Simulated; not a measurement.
**Two states of MnCl$_{2}$**

```yaml
crystal:
  lattice:
    - [5.94946, 0.00000, 0.00000]
    - [0.00000, 5.94946, 0.00000]
    - [0.00000, 0.00000, 3.91088]
  atoms:
    - { symbol: Mn, position: [0.00000, 0.00000, 0.00000] }
    - { symbol: Mn, position: [0.50000, 0.50000, 0.50000] }
    - { symbol: Cl, position: [0.30400, 0.30400, 0.00000] }
    - { symbol: Cl, position: [0.69600, 0.69600, 0.00000] }
    - { symbol: Cl, position: [0.80400, 0.19600, 0.50000] }
    - { symbol: Cl, position: [0.19600, 0.80400, 0.50000] }
```

Single point with PBE. Cutoff 420 eV, PAW datasets, 4×4×6 Γ-centred k mesh, fermi-dirac filling (width 0.1 eV).

State A: Mn1 up, Mn2 up (collinear spin). State B: Mn1 up, Mn2 down (collinear spin).

Question: Compare the two self-consistent states.

Answer: State B is lower by 26.1 meV an atom at zero smearing.

| state | free energy (meV/atom) | largest moment in a small sphere (μB) | net moment (μB/cell) | gap on mesh (eV) | pressure (GPa) | largest force (eV/Å) |
| --- | --- | --- | --- | --- | --- | --- |
| A | 26.1 | 4.42 | 10.00 | 1.47 | -0.1 | 0.01 |
| B | 0.0 | 4.35 | 0.00 | 2.02 | -1.0 | 0.03 |

Origin: a known structure type with other elements, at an estimated volume, so it need not be a known compound.

Run times: of two timed runs behind this (inputs of 6 atoms), the shorter took 59 s of wall time and the longer 78 s, on one thread (processor not recorded). The program was a development build.
